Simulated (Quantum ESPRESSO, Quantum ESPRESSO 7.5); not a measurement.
## TaN(001), 4 layers against a metal electrode, stepped through the charge of the slab

Wanted: a table for TaN(001), 4 layers against a metal electrode against the charge of the slab, and what can be fitted to it.

Main program and level: Quantum ESPRESSO 7.5; plane-wave DFT, PBE, GBRV ultrasoft pseudopotentials.

**1. Starting point**

Symmetry: Fm-3m, No. 225, cubic system. The conventional cell has a = 4.420 Å, b = 4.420 Å, c = 4.420 Å, α = 90.00°, β = 90.00°, γ = 90.00°. Nearest to Ta lie 6 N at 2.21 Å. Nearest to N lie 6 Ta at 2.21 Å. Farther neighbours and most contacts between anions are not listed.

Set-up: The slab is relaxed neutral, then held. ESM with bc3: vacuum below and a metal electrode about 6 Å above the top atoms. Cold smearing of 0.02 Ry. Charges are set per cell from the starting area. The slabs take the lattice constants of the bulk relaxed by the same program.

Members 2, 3, 4.5, 6, 7 and 8 took the same steps and show in the table alone.

**2. Relaxing cell and ions of the reference**

The bulk crystal is relaxed in cell and atoms; the members are built on its lattice constants.

Contents of ref.vc.in:

```
&control
  prefix = 'ref.vc'
  outdir = './out'
  pseudo_dir = './pseudo'
  nstep = 40
  forc_conv_thr = 0.0003
  calculation = 'vc-relax'
/
&system
  ibrav = 0
  nat = 4
  ntyp = 2
  ecutwfc = 50
  ecutrho = 250
  occupations = 'smearing'
  smearing = 'mv'
  degauss = 0.02
/
&electrons
  conv_thr = 1e-09
  mixing_beta = 0.4
  electron_maxstep = 120
/
&ions
/
&cell
  press_conv_thr = 0.3
/
ATOMIC_SPECIES
  Ta  180.9479  ta_pbe_v1.uspp.F.UPF
  N   14.0070  n_pbe_v1.2.uspp.F.UPF
CELL_PARAMETERS angstrom
  3.12541197284454 0.00000000000000 0.00000000000000
  0.00000000000000 3.12541197284454 0.00000000000000
  0.00000000000000 0.00000000000000 4.42000000000000
ATOMIC_POSITIONS crystal
  Ta  0.000000000000 0.000000000000 0.000000000000
  N   0.500000000000 0.500000000000 0.000000000000
  Ta  0.500000000000 0.500000000000 0.500000000000
  N   0.000000000000 0.000000000000 0.500000000000
K_POINTS automatic
  13 13 9 0 0 0
```

Command:

```
> OMP_NUM_THREADS=1 mpirun -n 4 pw.x -nk 4 -in ref.vc.in > ref.vc.out
```

What it wrote:

```text
Program PWSCF v.7.5 starts
[citation notice left out]

     Parallel version (MPI & OpenMP), running on       4 processor cores
     Number of MPI processes:                 4
     Threads/MPI process:                     1

     MPI processes distributed on     1 nodes
[...]
Current dimensions of program PWSCF are:
     Max number of different atomic species (ntypx) = 10
     Max number of k-points (npk) =  40000
     Max angular momentum in pseudopotentials (lmaxx) =  4
     Found identity + ( -0.5000 -0.5000 -0.5000) symmetry
     This is a supercell, fractional translations are disabled
     Message from routine setup:
     using ibrav=0 with symmetry is DISCOURAGED, use correct ibrav instead

     K-points division:     npool     =       4
     Subspace diagonalization in iterative solution of the eigenvalue problem:
     a serial algorithm will be used

     G-vector sticks info
     --------------------
     sticks:   dense  smooth     PW     G-vecs:    dense   smooth      PW
     Sum         681     553    177                19451    13861    2405

     Using Slab Decomposition

     bravais-lattice index     =            0
     lattice parameter (alat)  =       5.9062  a.u.
     unit-cell volume          =     291.3623 (a.u.)^3
     number of atoms/cell      =            4
     number of atomic types    =            2
     number of electrons       =        36.00
     number of Kohn-Sham states=           22
     kinetic-energy cutoff     =      50.0000  Ry
     charge density cutoff     =     250.0000  Ry
     scf convergence threshold =      1.0E-09
     mixing beta               =       0.4000
     number of iterations used =            8  plain     mixing
     energy convergence thresh.=      1.0E-04
     force convergence thresh. =      3.0E-04
     press convergence thresh. =      3.0E-01
     Exchange-correlation= SLA  PW   PBE  PBE
                           (   1   4   3   4   0   0   0)
     nstep                     =           40

     celldm(1)=   5.906173  celldm(2)=   0.000000  celldm(3)=   0.000000
     celldm(4)=   0.000000  celldm(5)=   0.000000  celldm(6)=   0.000000

     crystal axes: (cart. coord. in units of alat)
               a(1) = (   1.000000   0.000000   0.000000 )
               a(2) = (   0.000000   1.000000   0.000000 )
               a(3) = (   0.000000   0.000000   1.414214 )

     reciprocal axes: (cart. coord. in units 2 pi/alat)
               b(1) = (  1.000000  0.000000  0.000000 )
               b(2) = (  0.000000  1.000000  0.000000 )
               b(3) = (  0.000000  0.000000  0.707107 )

     PseudoPot. # 1 for Ta read from file:
     ./pseudo/ta_pbe_v1.uspp.F.UPF
     Pseudo is Ultrasoft + core correction, Zval = 13.0
     Generated by new atomic code, or converted to UPF format
     Using radial grid of  921 points,  7 beta functions with:
                l(1) =   0
                l(2) =   0
                l(3) =   1
                l(4) =   1
                l(5) =   2
                l(6) =   2
                l(7) =   3
     Q(r) pseudized with  6 coefficients,  rinner =    1.300   1.300   1.300
                                                       1.300   1.300   1.300
                                                       1.300

     PseudoPot. # 2 for N  read from file:
     ./pseudo/n_pbe_v1.2.uspp.F.UPF
     Pseudo is Ultrasoft + core correction, Zval =  5.0
     Generated by new atomic code, or converted to UPF format
     Using radial grid of  729 points,  4 beta functions with:
                l(1) =   0
                l(2) =   0
                l(3) =   1
                l(4) =   1
     Q(r) pseudized with  8 coefficients,  rinner =    0.900   0.900   0.900

     atomic species   valence    mass     pseudopotential
     Ta               13.00   180.94790     Ta( 1.00)
     N                 5.00    14.00700     N ( 1.00)

     16 Sym. Ops., with inversion, found

   Cartesian axes

     site n.     atom                  positions (alat units)
         1        Ta     tau(   1) = (   0.0000000   0.0000000   0.0000000  )
         2        N      tau(   2) = (   0.5000000   0.5000000   0.0000000  )
         3        Ta     tau(   3) = (   0.5000000   0.5000000   0.7071068  )
         4        N      tau(   4) = (   0.0000000   0.0000000   0.7071068  )

     number of k points=   140  Marzari-Vanderbilt smearing, width (Ry)=  0.0200

     Number of k-points >= 100: set verbosity='high' to print them.

     Dense  grid:    19451 G-vectors     FFT dimensions: (  30,  30,  45)

     Smooth grid:    13861 G-vectors     FFT dimensions: (  27,  27,  40)

     Estimated max dynamical RAM per process >      71.91 MB

     Estimated total dynamical RAM >     273.39 MB

     Initial potential from superposition of free atoms

     starting charge      35.9978, renormalised to      36.0000

     negative rho (up, down):  1.847E-01 0.000E+00
     Starting wfcs are   34 randomized atomic wfcs

     total cpu time spent up to now is        3.0 secs

     per-process dynamical memory:    49.4 Mb

     Self-consistent Calculation

     iteration #  1     ecut=    50.00 Ry     beta= 0.40
     Davidson diagonalization with overlap
     ethr =  1.00E-02,  avg # of iterations =  2.0

     negative rho (up, down):  1.882E-01 0.000E+00

     total cpu time spent up to now is        6.3 secs

     total energy              =    -324.00701859 Ry
     estimated scf accuracy    <       0.98778231 Ry

     iteration #  2     ecut=    50.00 Ry     beta= 0.40
[...]
negative rho (up, down):  1.906E-01 0.000E+00

[...]
total energy              =    -324.28443122 Ry
     estimated scf accuracy    <       0.08699673 Ry

     iteration #  3     ecut=    50.00 Ry     beta= 0.40
[...]
negative rho (up, down):  1.953E-01 0.000E+00

[...]
total energy              =    -324.29246620 Ry
     estimated scf accuracy    <       0.00917921 Ry

     iteration #  4     ecut=    50.00 Ry     beta= 0.40
[...]
negative rho (up, down):  1.951E-01 0.000E+00

[...]
total energy              =    -324.29267625 Ry
     estimated scf accuracy    <       0.01674308 Ry

     iteration #  5     ecut=    50.00 Ry     beta= 0.40
[...]
negative rho (up, down):  1.952E-01 0.000E+00

[...]
total energy              =    -324.29610485 Ry
     estimated scf accuracy    <       0.00005916 Ry

     iteration #  6     ecut=    50.00 Ry     beta= 0.40
[...]
Energy error            =      2.4E-05 Ry
     Gradient error          =      0.0E+00 Ry/Bohr
     Cell gradient error     =      7.5E+00 kbar

     number of scf cycles    =   2
     number of bfgs steps    =   1

     enthalpy           old  =    -324.2961443883 Ry
     enthalpy           new  =    -324.2961685662 Ry

     CASE: enthalpy          _new < enthalpy          _old

     new trust radius        =       0.0025508410 bohr
     new conv_thr            =            1.0E-11 Ry

     new unit-cell volume =    290.48522 a.u.^3 (    43.04547 Ang^3 )
     density =     15.04132 g/cm^3

CELL_PARAMETERS (angstrom)
   3.120742736   0.000000000   0.000000000
   0.000000000   3.120742736   0.000000000
   0.000000000   0.000000000   4.419890393

ATOMIC_POSITIONS (crystal)
Ta               0.0000000000        0.0000000000        0.0000000000
N                0.5000000000        0.5000000000        0.0000000000
Ta               0.5000000000        0.5000000000        0.5000000000
N                0.0000000000        0.0000000000        0.5000000000

[...]
NEW-OLD atomic charge density approx. for the potential
     New effective cutoffs (rho, wfc):  250.25   50.15

     negative rho (up, down):  1.952E-01 0.000E+00

     total cpu time spent up to now is       75.6 secs

     per-process dynamical memory:    80.7 Mb

     Self-consistent Calculation

     iteration #  1     ecut=    50.00 Ry     beta= 0.40
     Davidson diagonalization with overlap
     ethr =  1.00E-06,  avg # of iterations =  2.0

     Threshold (ethr) on eigenvalues was too large:
     Diagonalizing with lowered threshold

     Davidson diagonalization with overlap
     ethr =  2.27E-09,  avg # of iterations =  2.5

     negative rho (up, down):  1.952E-01 0.000E+00

     total cpu time spent up to now is       82.9 secs

     total energy              =    -324.29618355 Ry
     estimated scf accuracy    <       0.00000068 Ry

[...]
iteration #  7     ecut=    50.00 Ry     beta= 0.40
[...]
negative rho (up, down):  1.953E-01 0.000E+00

[...]
End of self-consistent calculation

     Number of k-points >= 100: set verbosity='high' to print the bands.

     the Fermi energy is    21.4042 ev

!    total energy              =    -324.29618361 Ry
     estimated scf accuracy    <          3.3E-12 Ry
     smearing contrib. (-TS)   =       0.00037628 Ry
     internal energy E=F+TS    =    -324.29655989 Ry

     The total energy is F=E-TS. E is the sum of the following terms:
     one-electron contribution =     -11.06418861 Ry
     hartree contribution      =      29.48732544 Ry
     xc contribution           =     -95.57125040 Ry
     ewald contribution        =    -247.14844633 Ry

     convergence has been achieved in   7 iterations

     negative rho (up, down):  1.953E-01 0.000E+00

     Forces acting on atoms (cartesian axes, Ry/au):

     atom    1 type  1   force =     0.00000000    0.00000000    0.00000000
     atom    2 type  2   force =     0.00000000    0.00000000    0.00000000
     atom    3 type  1   force =     0.00000000    0.00000000    0.00000000
     atom    4 type  2   force =     0.00000000    0.00000000    0.00000000

     Total force =     0.000000     Total SCF correction =     0.000000

     Computing stress (Cartesian axis) and pressure

     negative rho (up, down):  1.953E-01 0.000E+00
          total   stress  (Ry/bohr**3)                   (kbar)     P=       -0.13
   0.00000004   0.00000000   0.00000000            0.01        0.00        0.00
   0.00000000   0.00000004   0.00000000            0.00        0.01        0.00
   0.00000000   0.00000000  -0.00000270            0.00        0.00       -0.40

     Energy error            =      1.5E-05 Ry
     Gradient error          =      0.0E+00 Ry/Bohr
     Cell gradient error     =      4.0E-01 kbar

     number of scf cycles    =   3
     number of bfgs steps    =   2

     enthalpy           old  =    -324.2961685662 Ry
     enthalpy           new  =    -324.2961836100 Ry

     CASE: enthalpy          _new < enthalpy          _old

     new trust radius        =       0.0002077942 bohr
     new conv_thr            =            1.0E-11 Ry

     new unit-cell volume =    290.47381 a.u.^3 (    43.04378 Ang^3 )
     density =     15.04191 g/cm^3

CELL_PARAMETERS (angstrom)
   3.120776583   0.000000000   0.000000000
   0.000000000   3.120776583   0.000000000
   0.000000000   0.000000000   4.419620959

ATOMIC_POSITIONS (crystal)
Ta               0.0000000000        0.0000000000        0.0000000000
N                0.5000000000        0.5000000000        0.0000000000
Ta               0.5000000000        0.5000000000        0.5000000000
N                0.0000000000        0.0000000000        0.5000000000

[...]
NEW-OLD atomic charge density approx. for the potential
     New effective cutoffs (rho, wfc):  250.25   50.15

     negative rho (up, down):  1.953E-01 0.000E+00

     total cpu time spent up to now is      106.0 secs

     per-process dynamical memory:    80.7 Mb

[...]
!    total energy              =    -324.29618363 Ry
[...]
Total force =     0.000000     Total SCF correction =     0.000000
[...]
Self-consistent Calculation

     iteration #  1     ecut=    50.00 Ry     beta= 0.40
     Davidson diagonalization with overlap
     c_bands:  1 eigenvalues not converged
     c_bands:  1 eigenvalues not converged
     c_bands:  1 eigenvalues not converged
     ethr =  1.00E-06,  avg # of iterations = 14.0

     negative rho (up, down):  1.880E-01 0.000E+00

     total cpu time spent up to now is      139.7 secs

     total energy              =    -324.01358467 Ry
     estimated scf accuracy    <       0.97936635 Ry

[...]
iteration # 15     ecut=    50.00 Ry     beta= 0.40
[...]
negative rho (up, down):  1.952E-01 0.000E+00

[...]
End of self-consistent calculation

     Number of k-points >= 100: set verbosity='high' to print the bands.

     the Fermi energy is    21.4051 ev

!    total energy              =    -324.29616400 Ry
     estimated scf accuracy    <          3.0E-12 Ry
     smearing contrib. (-TS)   =       0.00037603 Ry
     internal energy E=F+TS    =    -324.29654003 Ry

     The total energy is F=E-TS. E is the sum of the following terms:
     one-electron contribution =     -11.05970076 Ry
     hartree contribution      =      29.48628102 Ry
     xc contribution           =     -95.57142623 Ry
     ewald contribution        =    -247.15169406 Ry

     convergence has been achieved in  15 iterations

     negative rho (up, down):  1.952E-01 0.000E+00

     Forces acting on atoms (cartesian axes, Ry/au):

     atom    1 type  1   force =     0.00000000    0.00000000    0.00000000
     atom    2 type  2   force =     0.00000000    0.00000000    0.00000000
     atom    3 type  1   force =     0.00000000    0.00000000    0.00000000
     atom    4 type  2   force =     0.00000000    0.00000000    0.00000000

     Total force =     0.000000     Total SCF correction =     0.000000

     Computing stress (Cartesian axis) and pressure

     negative rho (up, down):  1.952E-01 0.000E+00
          total   stress  (Ry/bohr**3)                   (kbar)     P=       -0.06
  -0.00000064   0.00000000   0.00000000           -0.09        0.00        0.00
   0.00000000  -0.00000064   0.00000000            0.00       -0.09        0.00
   0.00000000   0.00000000   0.00000008            0.00        0.00        0.01

[...]
=------------------------------------------------------------------------------=
   JOB DONE.
=------------------------------------------------------------------------------=
```

Run time: 3.2 min. Hardware: 4 MPI ranks of Arm Neoverse N1, shared host; peak memory 0.44 GiB; 13 min of CPU time.

Relaxation path:

```
step  energy less that of the first step (eV)  largest force (eV/Å)  volume (Å³)
   1                                   0.0000                0.0000        43.18
   2                                  -0.0003                0.0000        42.95
   3                                  -0.0005                0.0000        43.05
   4                                  -0.0005                0.0000        43.04
   5                                  -0.0003                0.0000        43.04
```

```
     cell as run  before  after  change
           a (Å)   3.125  3.121  -0.1 %
           b (Å)   3.125  3.121  -0.1 %
           c (Å)   4.420  4.420  -0.0 %
volume (Å³/atom)   10.79  10.76  -0.3 %
```

The relaxed structure:

```xyz
4
Lattice="3.1208 0.0000 0.0000 0.0000 3.1208 0.0000 0.0000 0.0000 4.4196" Properties=species:S:1:pos:R:3 pbc="T T T"
Ta    0.0000    0.0000    0.0000
N     1.5604    1.5604    0.0000
Ta    1.5604    1.5604    2.2098
N     0.0000    0.0000    2.2098
```

 The last row is no step: it is a fresh SCF in the final cell with a new plane-wave basis, +0 meV from the row before.

Read from the output:

- free energy: -4412.2741 eV
- Fermi energy: 21.41 eV

(Continued in part 2 of 4.)

[Logs are printed without paths, hosts, clocks, repeated set-up lines and the standing remarks that a program may print on its own settings, such as how far it seeks lower states.]

[Hosts, paths, dates, database ids (printed as entryN), source tags and the programs' standing remarks are cut or masked in the printed files.]

[Maps of the electrostatic potential energy from the unnamed code leave out the sawtooth potential of an applied field or a dipole correction, so their vacuum need not be flat; planar profiles and work functions include it.]
